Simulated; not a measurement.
Ta, beta-Sn type: geometry optimisation

These are results of DFT, BLYP, plane waves (420 eV) with PAW, scalar-relativistic, not measurements. (PAW data from PBE, frozen cores regenerated.)

k-point mesh 13×13×9, Fermi-Dirac smearing 0.1 eV, no spin polarisation. Cell and atoms relax.

Starting structure:

```
Ta
1.0
    -2.58974    2.58974    1.41400
     2.58974   -2.58974    1.41400
     2.58974    2.58974   -1.41400
Ta
2
Cartesian
  0.0000 0.0000 0.0000
  0.0000 2.5897 0.7070
```

**Question.** What cell does the relaxation end in?

**Answer.** Fddd with a = 2.923 Å, b = 5.233 Å, c = 10.081 Å; 19.28 Å³ per atom against 18.97 at the start (1.6 %).

The cell has left the beta-Sn structure type; it ends in Fddd.

**Question.** How much energy does the relaxation gain?

**Answer.** 569.1 meV per atom.

The k-point mesh keeps fewer symmetry operations than the starting structure has, so the cell can leave it.

Run time: the BLYP relaxation behind this (2 atoms in its input) took 2.3 min on 2 threads (processor not recorded). The program was a development build.
